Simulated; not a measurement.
**BO: the cell at several levels of theory**

One table from this session's results is given with a row withheld; the runs are named, their logs left out.

Program: an electronic-structure code. PAW datasets, plane waves, zero pressure. The structure was generated, not taken from experiment, and needn't be the ground state; spin polarisation is off.

### Starting point

The sheet's in-plane cell has a = 2.171 Å, b = 2.171 Å (γ = 120.0°), and its outermost atoms lie 2.83 Å apart along the normal. Around B lie 3 O at 1.38 Å; around O lie 3 B at 1.38 Å.

Coordinates:

```xyz
4
Lattice="2.1709 0.0000 0.0000 -1.0855 1.8801 0.0000 0.0000 0.0000 22.0000" Properties=species:S:1:pos:R:3 pbc="T T F"
B     0.0000    1.2534   11.8400
B     0.0000    1.2534   10.1600
O     1.0855    0.6267   12.4171
O     1.0855    0.6267    9.5829
```
The sheet repeats along a and b alone.

The first run:

input.yaml reads:

```yaml
crystal:
  lattice:
    - [2.17092, 0.0, 0.0]
    - [-1.08546, 1.8800718696, 0.0]
    - [0.0, 0.0, 22.0]
  atoms:
    - { symbol: B, position: [0.3333333333, 0.6666666667, 0.5381818182] }
    - { symbol: B, position: [0.3333333333, 0.6666666667, 0.4618181818] }
    - { symbol: O, position: [0.6666666667, 0.3333333333, 0.5644127273] }
    - { symbol: O, position: [0.6666666667, 0.3333333333, 0.4355872727] }
  periodic: [true, true, false]
kpoints:
  mp_grid: { grid: [12, 12, 1] }
hamiltonian:
  xc: pbe
scf:
  occupations: { method: fermi_dirac, width: 0.02 }
relax:
  f_tol: 0.005
  cell: {}
```

Steps of the session up to this table: Relaxation with PBE; r2SCAN: cell and atoms; PBEsol: cell and atoms; Relaxing with LDA; Relaxing with HSE06.

One table of the session follows, with a row left open; its other results are not shown here.

| level | a (Å) | area (Å²/atom) |
| --- | --- | --- |
| PBE | 2.443 | 1.292 |
| r2SCAN | 2.431 | 1.280 |
| PBEsol | ? | ? |
| LDA | 2.407 | 1.254 |
| HSE06 | 2.420 | 1.268 |

**Question.** Estimate the row for PBEsol.

As computed: a (Å): 2.425; area (Å²/atom): 1.273. In the column «a (Å)» it lies between HSE06 (2.420) and r2SCAN (2.431).

What this shows: From the start to the first minimum the area moved by +26.6 %. The area runs from LDA (least) to PBE (most), a spread of 3.0 %, or 1.5 % in length if all axes shared it alike. The meshes differ: PBE 12×12×1, r2SCAN 12×12×1, PBEsol 12×12×1, LDA 12×12×1, HSE06 9×9×1.

Limits of these values: Warnings in the runs' records: band table not solved further, slab cell height set.

Wall-clock times with 4 atoms in the input: r2SCAN relaxation, 14 s; LDA relaxation, 19 s; PBEsol relaxation, 24 s; PBE relaxation, 25 s; HSE06 relaxation, 2 min. They ran on one NVIDIA H100 GPU, with 2 threads of AMD EPYC 7R13 (Zen 3). This isn't a like-for-like benchmark. The hosts were shared, and the program was a development build.
